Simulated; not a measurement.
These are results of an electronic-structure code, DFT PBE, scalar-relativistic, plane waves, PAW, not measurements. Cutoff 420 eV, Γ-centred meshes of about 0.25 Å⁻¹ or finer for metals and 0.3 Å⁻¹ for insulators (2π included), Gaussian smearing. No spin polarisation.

Temperature and zero-point effects are left out.

Compare these two cells of Mg3Te2O, each relaxed at this level.

A.

```
CELL_PARAMETERS angstrom
7.26095 0.00000 0.00000
-3.63047 6.28817 0.00000
0.00000 0.00000 6.38749
ATOMIC_POSITIONS crystal
Mg 0.73678 0.00000 0.00000
Mg 0.00000 0.73678 0.00000
Mg 0.26322 0.26322 0.00000
Te 0.33333 0.66667 0.00000
Te 0.66667 0.33333 0.00000
O 0.00000 0.00000 0.00000
```

B.

```
CELL_PARAMETERS angstrom
6.60323 -3.36907 0.00000
6.60323 3.36907 0.00000
0.00000 0.00000 6.16850
ATOMIC_POSITIONS crystal
Mg 0.45863 0.80743 0.25000
Mg 0.19257 0.54137 0.25000
Mg 0.00000 0.00000 0.00000
Mg 0.80743 0.45863 0.75000
Mg 0.54137 0.19257 0.75000
Mg 0.00000 0.00000 0.50000
Te 0.10257 0.59288 0.75000
Te 0.89743 0.40712 0.25000
Te 0.40712 0.89743 0.75000
Te 0.59288 0.10257 0.25000
O 0.18940 0.81060 0.25000
O 0.81060 0.18940 0.75000
```

**Question.** Which is lower in energy, and by how much?

**Answer.** B is lower, by 0.30 eV/atom. A has space group P-62m (No. 189), 48.6 Å³/atom and a gap of 1.54 eV on its mesh; B has space group Cmcm (No. 63), 22.9 Å³/atom and a gap of 1.67 eV. Counting O or Te atoms around Mg (for each partner element, those within 1.25 times its shortest distance or 1.15 times the sum of covalent radii, where it is the nearest in units of that sum or under 1.3; a plus sign parts groups by distance over the sum of covalent radii; a slash parts the counts of unlike sites), A has Mg 3 and B has Mg 5/2+4. In A, Mg is surrounded by 1 O at 1.91 Å and 2 Te at 2.71 Å; Te has 3 Mg at 2.71 Å; O is surrounded by 3 Mg at 1.91 Å. In B, around Mg on a site of symmetry m lie 1 O at 1.98 Å, 2 Te at 2.84–2.89 Å and 2 Te at 3.13 Å; Te has 2 Mg at 2.84–2.89 Å and 4 Mg at 3.06–3.13 Å; O is surrounded by 4 Mg at 1.98–2.00 Å; 1 more site not described. Both come from trial cells of a structure search.

Weakly bound directions are ill-defined at this level, which has no dispersion term (P-62m), and this can change margins and order among such cells. These runs have no spin–orbit coupling, which can matter for Te. Kohn–Sham gaps at this level usually fall short of measured ones. The missing spin–orbit coupling can work the other way here. With atoms moved at random, B came back. A had no clear such test and can be a saddle point.

Cost: of two of the runs behind this (PBE cell relaxation; inputs of 6 to 12 atoms), the shorter needed 56 s of wall time and the longer 12 min, on one thread of Arm Neoverse V1. Launch command: `dft run input.yaml --threads 1 --pin off --max-ram 2560MiB --backend cpu --events-out ev --progress --plain --runs-dir out`. The hosts were shared, and the program was a development build.
